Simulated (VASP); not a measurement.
# PtSe₂: relaxation of the cell, by functional

PtSe₂, P-3m1 (no. 164), 3 atoms in the cell.

| Functional | Volume (A^3) | Pressure left (GPa) | Ionic steps | SCF steps in all | Time (s) |
|---|---|---|---|---|---|
| VMT84 | 90.278 | -0.02 | 39 | 356 | 829 |
| B86b-PBE | 81.223 | -0.02 | 22 | 217 | 443 |

Limits: row 1: the layers (or molecules) are held by dispersion, which VMT84 lacks or has only in part, so their distance isn't the crystal's; row 2: the layers (or molecules) are held by dispersion, which B86b-PBE lacks or has only in part, so their distance isn't the crystal's.

## Input of the first row

INCAR:
```
SYSTEM = PtSe2
ALGO = Normal
EDIFF = 1E-7
EDIFFG = -0.01
ENCUT = 600
GGA = LIBXC
GGA_COMPAT = .False.
IBRION = 2
ISIF = 3
ISMEAR = 0
LASPH = .True.
LCHARG = .False.
LIBXC1 = GGA_X_VMT84_PBE
LIBXC2 = GGA_C_PBE
LREAL = .False.
LWAVE = .False.
NELM = 100
NSW = 40
PREC = Accurate
SIGMA = 0.02
```

KPOINTS:
```
k-points
0
Gamma
  7 7 5
```

POSCAR:
```
PtSe2
1.0
    3.7240000000      0.0000000000      0.0000000000
   -1.8620000000      3.2250786037      0.0000000000
    0.0000000000      0.0000000000      5.0620000000
Pt Se
1 2
Direct
    0.0000000000      0.0000000000      0.0000000000
    0.6666666667      0.3333333333      0.7500000000
    0.3333333333      0.6666666667      0.2500000000
```

Commands:
```
cat potpaw_PBE.64/Pt/POTCAR potpaw_PBE.64/Se/POTCAR > POTCAR
mpirun -np 1 vasp_std > vasp.out
```

Changes of the last row against the first:
```
- LIBXC1 = GGA_X_VMT84_PBE
+ LIBXC1 = GGA_X_B86_MGC
```

VASP 6.6.1 took 829 s on 1 core (Intel Xeon Platinum 8488C (Sapphire Rapids)), a shared host.
